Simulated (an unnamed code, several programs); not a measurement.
CdHgTe2, ordered on the zincblende lattice (P-4m2) with 4 atoms a cell, relaxed with PBE in the unnamed code (plane waves, PAW): space group P-4m2 (No. 115), tetragonal; conventional cell a = 4.697 Å, c = 6.626 Å, 36.55 Å³ an atom. Cd is surrounded by 4 Te at 2.87 Å; Te is surrounded by 2 Cd at 2.87 Å and 2 Hg at 2.88 Å; Hg is surrounded by 4 Te at 2.88 Å. The cell was then scaled with its shape and fractional coordinates held, which makes it stiffer than a relaxed compression. Values at 0 K without nuclear motion; spin polarisation is off, and the phase may be a hypothetical one.

```csv
V (Å³/atom),E (meV/atom)
34.358,17.50
36.551,0.00
37.648,2.67
38.744,11.32
```

Task: Pass a cubic E = c₀ + c₁u + c₂u² + c₃u³, with u = V − 36.825 Å³, through these points.

Result: c₀ = 0.04, c₁ = +0.940, c₂ = 2.870, c₃ = -0.1542 (meV and Å³).

Task: Where is the minimum, and what bulk modulus follows?

Result: dE/du = 0 at u = -0.162, so V₀ = 36.66 Å³. B = V₀ d²E/dV² = 36.66 × (2c₂ + 6c₃u) = 36.66 × 5.889 = 216 meV/Å³, and 1 meV/Å³ is 0.16022 GPa: 35 GPa. A third-order Birch-Murnaghan fit to all five points gives 36.66 Å³ and 34 GPa.

Task: Predict the energy and the pressure at the withheld volume, 35.454 Å³.

Result: With u = -1.371: E ≈ 4.54 meV and P = −dE/dV ≈ +1.25 GPa. The run gives 4.49 meV and, from its stress, +1.24 GPa.

Time and hardware: 5 of the runs behind this (PBE single point; inputs of 4 atoms) needed 2.4 to 2.9 s of wall time each (median 2.6 s), on 2 threads of Intel Xeon Platinum 8488C (Sapphire Rapids). Launch command: `dft run input.yaml --threads 2 --pin off --max-ram 2764MiB --backend cpu --events-out ev --progress --plain --runs-dir out`. The hosts were shared, so the times are rough. The unnamed code was a development build.
